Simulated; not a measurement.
input.yaml

```yaml
crystal:
  lattice:
    - [3.2996485837, 0.0, 0.0]
    - [-1.6498242918, 2.857579497, 0.0]
    - [0.0, 0.0, 34.0]
  atoms:
    - { symbol: Sc, position: [0.3333333333, 0.6666666667, 0.5359647377] }
    - { symbol: Sc, position: [0.6666666667, 0.3333333333, 0.4640352623] }
    - { symbol: "N", position: [0.0, 0.0, 0.5] }
    - { symbol: F, position: [0.6666666667, 0.3333333333, 0.5712191954] }
    - { symbol: F, position: [0.3333333333, 0.6666666667, 0.4287808046] }
  periodic: [true, true, false]
basis:
  ecutwfc: 420
kpoints:
  mp_grid: { grid: [15, 15, 1] }
  band_path:
    path:
      - [0, 0, 0]
      - [0.5, 0, 0]
      - [0.333333333333, 0.333333333333, 0]
      - [0, 0, 0]
    npoints: 8
hamiltonian:
  xc: pbe
  dispersion: d3bj
scf:
  occupations: { method: gaussian, width: 0.1 }
output:
  forces: true
  stress: true
  eigenvalues: true
relax:
  adjacent_minimum: "off"
  f_tol: 0.01
  max_steps: 40
```

It can be run as
```bash
dft run input.yaml --threads 1 --pin off --backend cpu --events-out ev --progress --plain --runs-dir out  # memory cap (--max-ram) not shown
```

Theory: DFT PBE+D3(BJ), scalar-relativistic, plane waves, PAW.

Part of what the program printed, abridged (final results; tables in files aren't shown):

```
SCF converged after 4 iterations
Free energy (F): -6281.918379 eV
Harris-Foulkes:  -6281.918379 eV  (|F-HF|=2.66e-7)
Internal energy: -6281.910421 eV  (E = F + TS)
E sigma→0 (E₀):  -6281.914400 eV
Entropy (-TS):   -0.007958 eV (-1.592 meV/atom)
Fermi energy:    -3.569731 eV
--- Per-component energies (eV) ---
  E_band       = -940.848417
  E_kinetic    = 1068.757677
  E_local      = -108552.490798  (includes V_loc(G=0)·N_el)
  E_nonlocal   = 353.872338
  E_hartree    = 53556.861075
  E_xc         = -431.630669
  E_vxc        = -543.610075  (∫ρ·V_xc dr)
  E_paw        = -2437.746910  (= ΣΔE_a)
  E_vpaw       = -381.120151  (= ΣTr[D̂ρ^β])
  E_aug_tail   = 0.004178  (compensation charges beyond the density's cutoff)
  E_ewald      = 50161.316329
  E_disp       = -0.853642  (pairwise vdW)
  E_smearing   = -0.007958  (= −TS)
--- Forces (eV/Å), atoms counted from 1 ---
  atom   1  Sc     0.00000000     0.00000000    -0.00000117
  atom   2  Sc     0.00000000     0.00000000     0.00000117
  atom   3  N      0.00000000     0.00000000     0.00000000
  atom   4  F      0.00000000     0.00000000     0.00015696
  atom   5  F      0.00000000     0.00000000    -0.00015696
--- 2D stress c σ (N/m, compression-positive) ---
       -7.283246       0.000000       0.000000
        0.000000      -7.283246       0.000000
        0.000000       0.000000       0.000000
  P = ½ c Tr σ = -7.2832 N/m
--- Band table (eV; the first three rows and the last of 27) ---
  k-point 0: bands = ["-53.9712", "-53.9019", "-32.9628", "-32.6023", "-32.4540", "-32.4540", "-32.4024", "-32.4024", "-29.0119", "-28.9609", "-18.5082", "-11.2571", "-10.7375", "-10.7375", "-10.6750", "-10.6175", "-10.6175", "-7.8974", "-7.2253", "-7.2253", "-2.9306", "-2.9306", "-2.4963", "-1.7721 (-1.7721°)", "-1.6737", "-1.3329"]
  k-point 1: bands = ["-53.9687", "-53.9007", "-32.9520", "-32.6195", "-32.4597", "-32.4561", "-32.4267", "-32.4035", "-29.0010", "-28.9552", "-18.4917", "-11.2211", "-10.8223", "-10.7321", "-10.6675", "-10.6188", "-10.6016", "-7.8684", "-7.3373", "-7.2502", "-3.0073", "-2.8639", "-2.4830", "-1.6938 (-1.6938°)", "-1.6669", "-1.3015"]
  k-point 2: bands = ["-53.9615", "-53.8975", "-32.9209", "-32.6703", "-32.5013", "-32.4749", "-32.4518", "-32.4076", "-28.9725", "-28.9396", "-18.4441", "-11.1239", "-10.9098", "-10.7927", "-10.7183", "-10.6233", "-10.5581", "-7.8056", "-7.6103", "-7.3139", "-3.2248", "-2.6758", "-2.4364", "-1.6435 (-1.6435°)", "-1.5106", "-1.3537"]
  k-point 26: bands = ["-53.8883", "-53.8883", "-32.8910", "-32.8910", "-32.7788", "-32.5881", "-32.5320", "-32.5320", "-28.8275", "-28.8275", "-18.0218", "-11.1833", "-11.1787", "-10.9182", "-10.9182", "-10.5497", "-10.5497", "-8.3620", "-8.3620", "-7.7116", "-2.6166", "-2.3908", "-2.3908", "-1.1514", "-0.9705", "-0.9705"]
  ° read free of the cell's end (the report's vacuum.weakly_bound_levels)
--- Relaxed structure (6 steps of the walk, 6 accepted, 0 SCFs on fresh bases) ---
  F+E_penalty+E_count = -6281.91837881 eV   max|allowed force component| = 1.570e-4 eV/Å
  cell:  # Å, volume = 320.5863 Å³
    - [3.29964858, 0.0, 0.0]
    - [-1.64982429, 2.85757949, 0.0]
    - [0.0, 0.0, 34.0]
  atoms:
    - { symbol: Sc, position: [0.33333333, 0.66666666, 0.53528436] }
    - { symbol: Sc, position: [0.66666666, 0.33333333, 0.46471563] }
    - { symbol: N, position: [0.0, 0.0, 0.50000000] }
    - { symbol: F, position: [0.66666666, 0.33333333, 0.56918095] }
    - { symbol: F, position: [0.33333333, 0.66666666, 0.43081904] }
```

The relaxation met its thresholds.

Spin polarisation was left out, and a magnetic state may lie lower.

Run time: the PBE+D3(BJ) relaxation behind this (5 atoms in its input) took 32 s of wall time on one thread (processor not recorded). The program was a development build.
